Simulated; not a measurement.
This is a band-structure calculation with a plane-wave code on a 10-atom cell of InSbTe₃ built on the tetradymite structure (relaxed group C2/m); the level of theory is PBE. Cell and atoms come from a relaxation with r2SCAN+rVV10.

```yaml
crystal:
  lattice:
    - [10.2740380293, -2.1284996044, -0.0589066525]
    - [10.2740380293, 2.1284996044, -0.0589066525]
    - [-0.8780504382, 0.0, 7.3006888131]
  atoms:
    - { symbol: Sb, position: [0.9026373127, 0.9026373127, 0.3036105223] }
    - { symbol: In, position: [0.5955743847, 0.5955743847, 0.1998748461] }
    - { symbol: Te, position: [0.1740861391, 0.1740861391, 0.3887557317] }
    - { symbol: Te, position: [0.3223912726, 0.3223912726, 0.1032994321] }
    - { symbol: Te, position: [0.0, 0.0, 0.0] }
    - { symbol: In, position: [0.4044256153, 0.4044256153, 0.8001251539] }
    - { symbol: Sb, position: [0.0973626873, 0.0973626873, 0.6963894777] }
    - { symbol: Te, position: [0.6776087274, 0.6776087274, 0.8967005679] }
    - { symbol: Te, position: [0.8259138609, 0.8259138609, 0.6112442683] }
    - { symbol: Te, position: [0.5, 0.5, 0.5] }
kpoints:
  mp_grid: { grid: [6, 6, 4] }
  band_path:
    path:
      - [[0.0, 0.0, 0.0], [-0.2609003625791, 0.2609003625791, -3.802461027821e-34]]
      - [[-0.7390996374209, -0.2609003625791, -2.844464227714e-17], [-0.5, -0.5, -2.844464227714e-17], [0.0, 0.0, 0.0], [-0.5, -0.5, 0.5], [-0.7429102294931, -0.2570897705069, 0.5]]
      - [[-0.2570897705069, 0.2570897705069, 0.5], [1.742593310943e-19, 1.742593310943e-19, 0.5], [0.0, 0.0, 0.0]]
      - [[-0.5, -5.696345244711e-17, 0.5], [0.0, 0.0, 0.0], [-0.5, -4.037120797012e-17, -1.422232113857e-17]]
    npoints: 10
hamiltonian:
  xc: pbe
scf:
  occupations: { method: fermi_dirac, width: 0.02 }
  n_extra_bands: 6
output:
  forces: true
  stress: true
  eigenvalues: true
  write_density: true
  write_potential: true
  elf: true
  volumetric_format: npy
```

The output follows, shortened, with numbered blanks.
```
scf.n_extra_bands = 6 over 76 filled bands (N_el = 152.0): the run solves 82 bands
Pseudopotential: Sb, paw, valence charge 15, recommended cutoff 420 eV (normal)
Pseudopotential: In, paw, valence charge 13, recommended cutoff 420 eV (normal)
Pseudopotential: Te, paw, valence charge 16, recommended cutoff 420 eV (normal)
Functional definition: PBE
Crystal: 10 atoms, lattice volume = 319.087 Å³
Basis set: ecut = 420 eV, 6243 PW (Γ), FFT grids on a1−a2, a2, a3
Symmetry: 4 space group operations
Space group: C2/m (ITA 12)
k-points: 47 of 144
SCF 1 converged in 7 iterations: F = -66046.253006 eV  dr2 = 2.04e-8
Free energy (F): -66046.253006 eV
Internal energy: -66046.250025 eV  (E = F + TS)
E sigma→0 (E₀):  -66046.251516 eV
Entropy (-TS):   -0.002981 eV (-0.298 meV/atom)
[1]
--- Forces (eV/Å), atoms counted from 1 ---
[2]
--- Stress (GPa, compression-positive) ---
[3]
--- Band table (eV; the first three rows and the last of 47) ---
[4]
```

The rows of the band table are 0: (0, 0, 0) = Γ, 1: (0, 0, 1/4), 2: (0, 0, -1/2) = A, 46: (-1/2, -1/2, -1/2) = M₂.

Q: Give the withheld lines. They hold the stress, the Fermi energy and the band table, the forces.

A:
```
[1]
Fermi energy:    8.707282 eV
[2]
  atom   1  Sb      0.08628      0.00000    -0.01717
  atom   2  In    -0.05517      0.00000    -0.02356
  atom   3  Te      0.21290      0.00000      0.01703
  atom   4  Te    -0.19350      0.00000    -0.01757
  atom   5  Te      0.00000      0.00000      0.00000
  atom   6  In      0.05517      0.00000      0.02356
  atom   7  Sb    -0.08628      0.00000      0.01717
  atom   8  Te      0.19350      0.00000      0.01757
  atom   9  Te    -0.21290      0.00000    -0.01703
  atom  10  Te      0.00000      0.00000      0.00000
[3]
        1.730657       0.000000      -0.051551
        0.000000       1.866659       0.000000
       -0.051552       0.000000       1.803534
  P = ⅓ Tr σ = 1.8003 GPa (18.003 kbar)
[4]
  k-point 0: bands = […, 7.7991, 7.8891, 7.9261, 8.1498, 8.3111, 8.4590, 8.8776, 9.4856, 9.8255, 10.3607, …]
  k-point 1: bands = […, 7.5716, 7.6170, 8.1040, 8.1989, 8.3222, 8.5367, 9.4427, 9.6518, 10.1988, 10.3504, …]
  k-point 2: bands = […, 7.6249, 7.6730, 8.1701, 8.1853, 8.2210, 8.3325, 9.7698, 9.8341, 10.4736, 10.5482, …]
  k-point 46: bands = […, 7.4186, 7.4260, 7.6747, 7.9452, 8.1706, 8.4232, 9.3445, 9.3549, 10.3294, 11.0493, …]
```
Only the leading digits can be foreseen; the rest is this run's record.

PBE gives no gap: the lowest nominally empty band dips 0.39 eV below the top of the last filled one (its bottom at L₂, the top at A–Γ (0.80 of the way from A)), so the cell is a metal or semimetal at this level. With the atoms held, the mean pressure is +1.80 GPa (compression positive). The largest force is 0.21 eV/Å.

Command: `dft run input.yaml --threads 2 --pin off --max-ram 18432MiB --backend cpu --events-out ev --progress --plain --runs-dir out`.

Q: It ran on 2 threads of AMD EPYC 7R13 Processor (Zen 3) (shared host), load about 1.7 per core. About how long did it take, and what peak of host memory did it reach?

A: About 59 s, with a peak of 1.9 GiB.

The cell comes from a prototype generator: it can be a known phase or a hypothetical one. Spin polarisation is off.

Spin-orbit coupling is left out, which matters wherever the heavy atoms make up the band edges.
